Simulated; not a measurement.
The calculation used DFT PBE, scalar-relativistic, plane waves, PAW. All cells share a 420 eV cutoff and Γ-centred k meshes spaced at most about 0.3 Å⁻¹ (about 0.25 or finer for metals, 2π included). Collinear spin in cells that started with moments and kept them past the coarse steps, no spin elsewhere.

All energies are static (0 K, no zero-point motion).

Two relaxed structures of VMoSe4:

A. (site moments V 0.9 μB)

Space group P-6m2 (No. 187). a = 3.329 Å, b = 3.329 Å, c = 15.908 Å, α = 90.00°, β = 90.00°, γ = 120.00°
```csv
atom,site,symmetry,x,y,z
V,1b,-6m2,0.0000,0.0000,0.5000
Mo,1a,-6m2,0.0000,0.0000,0.0000
Se,2h,3m.,0.3333,0.6667,0.1047
Se,2h,3m.,0.3333,0.6667,0.6007
```

B. (no spin)

Space group P-3m1 (No. 164). a = 3.314 Å, b = 3.314 Å, c = 14.223 Å, α = 90.00°, β = 90.00°, γ = 120.00°
| atom | site | symmetry | x | y | z |
| --- | --- | --- | --- | --- | --- |
| V | 1a | -3m. | 0.0000 | 0.0000 | 0.0000 |
| Mo | 1b | -3m. | 0.0000 | 0.0000 | 0.5000 |
| Se | 2d | 3m. | 0.3333 | 0.6667 | 0.1114 |
| Se | 2d | 3m. | 0.3333 | 0.6667 | 0.6199 |

**Question.** Which is lower in energy, and by how much?

**Answer.** A is lower, by 127 meV/atom. A has space group P-6m2 (No. 187), 25.4 Å³/atom and a gap of 0.15 eV on its mesh; B has space group P-3m1 (No. 164), 22.5 Å³/atom and no gap. Their magnetic states differ too, which can make part of the margin. In A, V has 6 Se at 2.50 Å; Mo is surrounded by 6 Se at 2.54 Å; around Se on its first site lie 3 Mo at 2.54 Å; 1 more site not described. In B, around V lie 6 Se at 2.48 Å; Mo has 6 Se at 2.56 Å; around Se on its first site lie 3 V at 2.48 Å; 1 more site not described. Both come from invented guesses.

Weakly bound directions are ill-defined at this level, which has no dispersion term (P-6m2, P-3m1), and this can change margins and order among such cells. Kohn–Sham gaps at this level usually fall short of measured ones. In P-3m1 an odd number of electrons in the primitive cell allows no gap without spin; a larger cell or a magnetic state could open one. No Hubbard U is applied to the 3d shell of V. The magnetic state reached may not be the lowest. Trial moments died out on the coarse mesh in P-3m1; another magnetic start might hold. Cells relaxed within their symmetry can be saddle points. Some structure types and database cells were kept out of the candidates from the start, so a known form may be missing.

Wall-clock times with 6 atoms in the input, where recorded: PBE single point, 15 s; PBE cell relaxation (2 runs), 1.9 to 2.2 min each. They ran on one thread of Intel Xeon 6975P-C (Granite Rapids). Launch command: `dft run input.yaml --threads 1 --pin off --max-ram 2560MiB --backend cpu --events-out ev --progress --plain --runs-dir out`. The times give a sense of scale, and aren't a controlled comparison. The hosts were shared, so the times are rough. The program was a development build.
